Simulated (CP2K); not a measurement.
The system is TiO.

```
CELL_PARAMETERS angstrom
3.49211 0.00000 0.00000
1.74605 3.02425 0.00000
1.74605 1.00808 2.85129
ATOMIC_POSITIONS crystal
Ti 0.00000 0.00000 0.00000
O 0.25000 0.25000 0.25000
```

The cell comes from a database or a generator and needn't be the stable form of this composition.

Base run:

| Property | Result |
| --- | --- |
| Program | CP2K 2026.2 |
| Functional | RPBE |
| Potentials or basis | POTENTIAL_UZH Ti GTH-PBE-q12, O GTH-PBE-q6; TZVP-MOLOPT-PBE-GTH basis |
| Density cutoff | 11565 eV |
| k mesh | 9 × 9 × 9 |
| Occupations | fermi-dirac, width 0.05 eV |
| Spin | no spin polarisation |

Its results: band gap on the k mesh none (metal or under the smearing width); pressure -18.2 GPa.

Question: After a change of settings the same cell gave: band gap on the k mesh none (metal or under the smearing width); pressure -25.3 GPa. Which change was it?
A. functional from RPBE to LDA
B. functional from RPBE to PBE
C. functional from RPBE to PBEsol

Answer: C.

PBEsol binds more tightly than RPBE, so the same cell stands under less pressure.

Caveats: the potentials were made for another functional, which shifts forces and pressure; the basis of atomic orbitals isn't converged, which shifts pressures, moduli and gaps; semilocal functionals often make such compounds metallic where correlation or magnetic order opens a gap, which also shifts bond lengths.

Not every run made on this cell is shown here.

Run times: 6 timed runs behind this (inputs of 2 atoms) took 51 s to 2.9 min of wall time each (median 55 s), on one thread of Arm Neoverse V1. For example: LDA band structure, 51 s; PBEsol band structure, 54 s; PBE band structure, 56 s; RPBE band structure, 60 s. Launch command: `OMP_NUM_THREADS=1 cp2k.psmp -i tio_bands.inp -o tio_bands.out`. The times give a sense of scale, and aren't a controlled comparison. The hosts were shared with other jobs, which can slow a run.
